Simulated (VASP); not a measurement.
# AlAs in VASP: one cell, several levels of theory

What does VASP give for AlAs (zincblende), under -4.0 % strain along z alone, the cell held fixed? Runs: PBE, r2SCAN. The results are then set beside those of the unnamed code for the same cell.

Program: VASP 6.6.1. PAW datasets, plane waves. Calculated at 0 K for a non-magnetic cell.

## Step 1: Starting point

The cell comes from an earlier relaxation with r2SCAN in another program, then strained, with the atoms relaxed again.

It is tetragonal, I-4m2 (No. 119); a = 4.015 Å, c = 5.451 Å in the conventional setting, 21.97 Å³ an atom. Al has 4 As at 2.43 Å; As has 4 Al at 2.43 Å.

Coordinates:

```cif
data_structure
_symmetry_space_group_name_H-M 'I-4m2'
_symmetry_Int_Tables_number 119
_cell_length_a 4.0148
_cell_length_b 4.0148
_cell_length_c 5.4507
_cell_angle_alpha 90.000
_cell_angle_beta 90.000
_cell_angle_gamma 90.000
_cell_volume 87.86
loop_
_atom_site_label
_atom_site_type_symbol
_atom_site_symmetry_multiplicity
_atom_site_Wyckoff_symbol
_atom_site_fract_x
_atom_site_fract_y
_atom_site_fract_z
_atom_site_occupancy
Al1 Al 2 a 0.00000 0.00000 0.00000 1
As1 As 2 c 0.00000 0.50000 0.25000 1
```

## Step 2: PBE at this geometry

The input, INCAR:

```
ENCUT = 520.000000
SIGMA = 0.020000
EDIFF = 1.00e-07
GGA = PE
PREC = Accurate
IBRION = -1
ISIF = 2
ISMEAR = -1
NBANDS = 11
NELM = 120
NSW = 0
LASPH = .TRUE.
LCHARG = .FALSE.
LWAVE = .FALSE.
LREAL = .FALSE.
```

The input, KPOINTS:

```
KPOINTS created by Atomic Simulation Environment
0
Gamma
8 8 8
0 0 0
```

The input, KPOINTS_OPT:

```
special points
6
Reciprocal
0.0000000000 0.0000000000 0.0000000000 1
-0.5000000000 -0.5000000000 0.0000000000 1
-0.3750000000 -0.3750000000 0.2500000000 1
-0.3750000000 0.0000000000 0.3750000000 1
0.0000000000 0.0000000000 0.5000000000 1
-0.5000000000 -0.2500000000 0.2500000000 1
```

The input, POSCAR:

```
Al As
 1.0000000000000000
     0.0000000000000000    2.8389246376999999    2.7253676522000001
     2.8389246376999999    0.0000000000000000    2.7253676522000001
     2.8389246376999999    2.8389246376999999    0.0000000000000000
 Al  As
   1   1
Cartesian
  0.0000000000000000  0.0000000000000000  0.0000000000000000
  1.4194623188500000  1.4194623188500000  1.3626838261000001
```

Potentials: the recommended PBE PAW datasets, 8 valence electrons in the neutral cell.

Started as:

```bash
$ mpirun -np 1 vasp_std
```

Printed to the terminal (iteration lines stand in OSZICAR):

```text
POSCAR found type information on POSCAR AlAs
 POSCAR found :  2 types and       2 ions
 LDA part: xc-table for (Slater+PW92), standard interpolation
 POSCAR, INCAR and KPOINTS ok, starting setup
 FFT: planning ... GRIDC
 FFT: planning ... GRID_SOFT
 FFT: planning ... GRID
 WAVECAR not read
 entering main loop
 Start KPOINTS_OPT (optional k-point list driver)
k-point batch [1-6\6]
```

OSZICAR:

```text
N       E                     dE             d eps       ncg     rms          rms(c)
DAV:   1     0.142326450642E+02    0.14233E+02   -0.29963E+03  1306   0.549E+02
DAV:   2    -0.853758433599E+01   -0.22770E+02   -0.21597E+02  1622   0.882E+01
DAV:   3    -0.955321946061E+01   -0.10156E+01   -0.10142E+01  1639   0.185E+01
DAV:   4    -0.956123127399E+01   -0.80118E-02   -0.80111E-02  1523   0.197E+00
DAV:   5    -0.956137340426E+01   -0.14213E-03   -0.14213E-03  1640   0.256E-01    0.332E+00
DAV:   6    -0.936571392304E+01    0.19566E+00   -0.32691E-01  1433   0.210E+00    0.193E+00
DAV:   7    -0.932902777804E+01    0.36686E-01   -0.17532E-01  1496   0.166E+00    0.689E-01
DAV:   8    -0.932955684556E+01   -0.52907E-03   -0.11249E-02  1456   0.504E-01    0.106E-01
DAV:   9    -0.932967301748E+01   -0.11617E-03   -0.39835E-04  1553   0.116E-01    0.577E-02
DAV:  10    -0.932978778763E+01   -0.11477E-03   -0.14982E-04  1440   0.663E-02    0.678E-03
DAV:  11    -0.932979157545E+01   -0.37878E-05   -0.17273E-05  1572   0.186E-02    0.611E-03
DAV:  12    -0.932979134003E+01    0.23542E-06   -0.21239E-06  1515   0.681E-03    0.180E-03
DAV:  13    -0.932979150131E+01   -0.16128E-06   -0.11750E-07  1227   0.195E-03    0.140E-03
DAV:  14    -0.932979149466E+01    0.66528E-08   -0.42913E-08   812   0.962E-04
   1 F= -.93297915E+01 E0= -.93297915E+01  d E =-.862645E-11
       N       E                     dE             ncg
DAV:   1     0.871169689476E+03   -0.13564E+04      132
DAV:   2     0.734903754179E+03   -0.13627E+03      183
DAV:   3     0.729266306390E+03   -0.56374E+01      163
DAV:   4     0.729219987743E+03   -0.46319E-01      167
DAV:   5     0.729219247001E+03   -0.74074E-03      170
DAV:   6     0.729219226240E+03   -0.20761E-04      164
DAV:   7     0.729219225539E+03   -0.70151E-06      173
DAV:   8     0.729219225515E+03   -0.23380E-07      148
```

The lines after F= are the extra pass for the points of KPOINTS_OPT, at fixed density; their E is not a total energy.

OUTCAR, selected sections:

```text
k-points           NKPTS =     59   k-points in BZ     NKDIM =     59   number of bands    NBANDS=     11

   NELECT =       8.0000    total number of electrons

   dimension x,y,z NGX =    30 NGY =   30 NGZ =   30
   dimension x,y,z NGXF=    60 NGYF=   60 NGZF=   60

  energy-cutoff  :      520.00
  volume of cell :       43.93
      direct lattice vectors                 reciprocal lattice vectors
     0.000000000  2.838924638  2.725367652    -0.176123027  0.176123027  0.183461486
     2.838924638  0.000000000  2.725367652     0.176123027 -0.176123027  0.183461486
     2.838924638  2.838924638  0.000000000     0.176123027  0.176123027 -0.183461486

 k-points in reciprocal lattice and weights: KPOINTS created by Atomic Simulation Env
   0.00000000  0.00000000  0.00000000       0.002
   0.12500000  0.00000000  0.00000000       0.016
   0.25000000  0.00000000  0.00000000       0.016
   0.37500000  0.00000000  0.00000000       0.016
   0.50000000  0.00000000  0.00000000       0.008
   0.12500000  0.12500000  0.00000000       0.004
   0.25000000  0.12500000  0.00000000       0.016
   0.37500000  0.12500000  0.00000000       0.016
[... 51 more k-points ...]

 E-fermi :   4.6740

 k-point     1 :       0.0000    0.0000    0.0000
  band No.  band energies     occupation
      1      -7.8798      2.00000
      2       4.1038      2.00000
      3       4.1038      2.00000
      4       4.2937      2.00000
      5       6.4704      0.00000
      6       8.4733      0.00000
      7       8.5359      0.00000
      8       8.5359      0.00000
      9      12.8648      0.00000
     10      13.2101      0.00000
     11      13.5798      0.00000

 k-point     2 :       0.1250    0.0000    0.0000
  band No.  band energies     occupation
      1      -7.7203      2.00000
      2       2.7334      2.00000
      3       3.9177      2.00000
      4       4.0860      2.00000
      5       7.1570      0.00000
      6       8.7454      0.00000
      7       8.8129      0.00000
      8       9.0196      0.00000
      9      12.3412      0.00000
     10      12.8531      0.00000
     11      13.9393      0.00000

 k-point     3 :       0.2500    0.0000    0.0000
  band No.  band energies     occupation
      1      -7.2760      2.00000
      2       0.7228      2.00000
      3       3.5522      2.00000
      4       3.7944      2.00000
      5       6.9005      0.00000
      6       9.0519      0.00000
      7       9.2162      0.00000
      8      10.8183      0.00000
      9      12.4604      0.00000
     10      12.5681      0.00000
     11      13.7397      0.00000

 k-point     4 :       0.3750    0.0000    0.0000
  band No.  band energies     occupation
      1      -6.6960      2.00000
      2      -0.8832      2.00000
      3       3.2606      2.00000
      4       3.5649      2.00000
      5       6.5295      0.00000
      6       8.8376      0.00000
      7       9.1856      0.00000
      8      11.9982      0.00000
      9      13.6383      0.00000
     10      13.9902      0.00000
     11      14.2774      0.00000

 k-point     5 :       0.5000    0.0000    0.0000
  band No.  band energies     occupation
      1      -6.3820      2.00000
      2      -1.5489      2.00000
      3       3.1544      2.00000
      4       3.4821      2.00000
      5       6.3919      0.00000
      6       8.6989      0.00000
      7       9.0859      0.00000
      8      11.9916      0.00000
      9      15.3474      0.00000
     10      15.8828      0.00000
     11      16.0743      0.00000

 k-point     6 :       0.1250    0.1250    0.0000
  band No.  band energies     occupation
      1      -7.6564      2.00000
      2       2.9003      2.00000
      3       3.5573      2.00000
      4       3.5573      2.00000
      5       7.7430      0.00000
      6       7.9214      0.00000
      7       9.3735      0.00000
      8       9.3735      0.00000
      9      12.0202      0.00000
     10      13.1603      0.00000
     11      14.4264      0.00000

 k-point     7 :       0.2500    0.1250    0.0000
  band No.  band energies     occupation
      1      -7.2956      2.00000
      2       1.2718      2.00000
      3       3.1307      2.00000
      4       3.3222      2.00000
      5       7.4817      0.00000
      6       8.4386      0.00000
      7       9.9229      0.00000
      8      10.0248      0.00000
      9      12.0820      0.00000
     10      13.3986      0.00000
     11      14.9211      0.00000

 k-point     8 :       0.3750    0.1250    0.0000
  band No.  band energies     occupation
      1      -6.7426      2.00000
      2      -0.3889      2.00000
      3       2.8737      2.00000
      4       2.9291      2.00000
      5       7.1961      0.00000
      6       8.9839      0.00000
      7       9.7451      0.00000
      8      10.3113      0.00000
      9      13.5286      0.00000
     10      14.7187      0.00000
     11      14.9575      0.00000

 k-point     9 :       0.5000    0.1250    0.0000
  band No.  band energies     occupation
      1      -6.3068      2.00000
      2      -1.3555      2.00000
      3       2.5801      2.00000
      4       2.8670      2.00000
      5       7.0363      0.00000
      6       8.8980      0.00000
      7       9.3753      0.00000
      8      11.9054      0.00000
      9      13.7056      0.00000
     10      15.8805      0.00000
     11      16.2566      0.00000

 k-point    10 :      -0.3750    0.1250    0.0000
  band No.  band energies     occupation
      1      -6.4363      2.00000
      2      -1.1046      2.00000
      3       2.4332      2.00000
      4       3.1059      2.00000
      5       7.1640      0.00000
      6       8.9607      0.00000
      7       9.2143      0.00000
      8      12.4128      0.00000
      9      13.4723      0.00000
     10      14.1995      0.00000
     11      15.6677      0.00000

 k-point    11 :      -0.2500    0.1250    0.0000
  band No.  band energies     occupation
      1      -6.9763      2.00000
      2       0.1652      2.00000
      3       2.5824      2.00000
      4       3.5119      2.00000
      5       7.5324      0.00000
      6       9.2053      0.00000
      7       9.2058      0.00000
      8      10.8654      0.00000
      9      11.7649      0.00000
     10      14.0433      0.00000
     11      15.4081      0.00000

[... the tables of k-points 12 to 59 left out ...]

  Total        1.3026088      1.3026088      1.8334810      0.0000000      0.0000000      0.0000000
  in kB       47.5074563     47.5074563     66.8688998      0.0000000      0.0000000      0.0000000
  external PRESSURE =      53.9612708 kB  Pullay stress =       0.0000000 kB

 POSITION                                       TOTAL-FORCE (eV/Angst)
 -----------------------------------------------------------------------------------
      0.00000      0.00000      0.00000         0.000000      0.000000     -0.000000
      1.41946      1.41946      1.36268        -0.000000     -0.000000      0.000000
 -----------------------------------------------------------------------------------
    total drift:                               -0.000000     -0.000000     -0.000000

  FREE ENERGIE OF THE ION-ELECTRON SYSTEM (eV)
  ---------------------------------------------------
  free  energy   TOTEN  =        -9.3297914947 eV

  energy  without entropy=       -9.3297914947  energy(sigma->0) =       -9.32979149
```

Hardware: 1 MPI rank of Intel Xeon Platinum 8488C, shared host.

The levels at the points of KPOINTS_OPT are read from vasprun.xml.

Near the gap, in eV above the top of the last filled band v; c is the band after it:

```
point    v−1      v     c   c+1
    Γ  -0.19   0.00  2.18  4.18
    X  -2.56  -2.56  1.12  1.91
    U  -3.66  -2.18  1.89  4.58
    K  -3.67  -1.89  2.20  5.08
    L  -1.14  -0.81  2.10  4.41
    W  -3.41  -3.05  4.06  5.41
```

PBE gives an indirect gap of 1.12 eV, from Γ to X; the least direct gap is 2.18 eV. Pressure: 5.40 GPa; the forces vanish within 0.01 eV/Å.

[end of part 1 of 2]

Wall-clock times with 2 atoms in the input: PBE single point, 24 s; r2SCAN single point, 90 s. They ran on one MPI rank of Intel Xeon Platinum 8488C. Each time covers all that its run computed. The machines were shared with other jobs, which can slow a run.
